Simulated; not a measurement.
Relaxed sheet of GeCCl2 (a trial structure of the chair type), cell area A = 9.887 Å²:

```yaml
crystal:
  lattice:
    - [3.37879, 0.00000, 0.00000]
    - [-1.68940, 2.92612, 0.00000]
    - [0.00000, 0.00000, 33.10667]
  periodic: [true, true, false]
  atoms:
    - { symbol: C, position: [0.33333, 0.66667, 0.49165] }
    - { symbol: Ge, position: [0.66667, 0.33333, 0.47330] }
    - { symbol: Cl, position: [0.33333, 0.66667, 0.54629] }
    - { symbol: Cl, position: [0.66667, 0.33333, 0.40862] }
```

These are results of an electronic-structure code, DFT PBE+D3(BJ), scalar-relativistic, plane waves, PAW, not measurements. Plane waves to 420 eV, a k mesh through Γ of 9×9×1 on the computed 4-atom cell and Gaussian smearing (0.02 eV); no spin polarisation. No periodic images along c.

Under biaxial strain, atoms relaxed, stress positive in compression; ΔE is the free energy at this smearing, of which the stress is the derivative:

| strain (%) | σxx (N/m) | σyy (N/m) | ΔE (meV/cell) | thickness (Å) |
| --- | --- | --- | --- | --- |
| -2 | 3.027 | 3.027 | 35.50 | 4.563 |
| +2 | -2.334 | -2.334 | 30.38 | 4.554 |

Problem. Which in-plane elastic constants follow from the stresses?

Solution. With εxx = εyy = ε the tension along x is (C11 + C12)ε. The central difference gives C11 + C12 = (3.027 − (-2.334))/0.04 = 134.0 N/m and C22 + C12 = 134.0 N/m. The layer modulus for a change of area, (C11 + C22 + 2C12)/4, is 67.0 N/m.

Problem. Do the energies agree?

Solution. The second difference [ΔE(−ε) + ΔE(+ε)]/(A·ε²) = (35.50 + 30.38) meV/(9.887 Å² × 0.0004) × 16.02 N/m per eV/Å² = 266.9 N/m should equal C11 + C22 + 2C12 = 268.1 N/m; they differ by 0.4 %, so the two routes agree. The stress in compression and in tension differ in size because of the third-order constants.

Problem. The unstrained thickness between the outer atoms is 4.558 Å. How does it respond?

Solution. d ln t/dε = (4.554 − 4.563)/(4.558 × 0.04) = -0.05: the sheet thins as it is stretched, as its bonds turn towards the plane.

Problem. The gap on the k mesh is 2.117 eV at −2 %, 1.720 eV unstrained and 1.342 eV at +2 %. What is its slope?

Solution. On the stretched side -189 meV a percent, on the compressed side -198 meV a percent.

Wall times with 4 atoms in the input, where recorded: PBE+D3(BJ) cell relaxation, 20 s; PBE+D3(BJ) relaxation (5 runs), 38 to 48 s each. They ran on one thread (processor not recorded). The times give a sense of scale, and aren't a controlled comparison. The program was a development build.
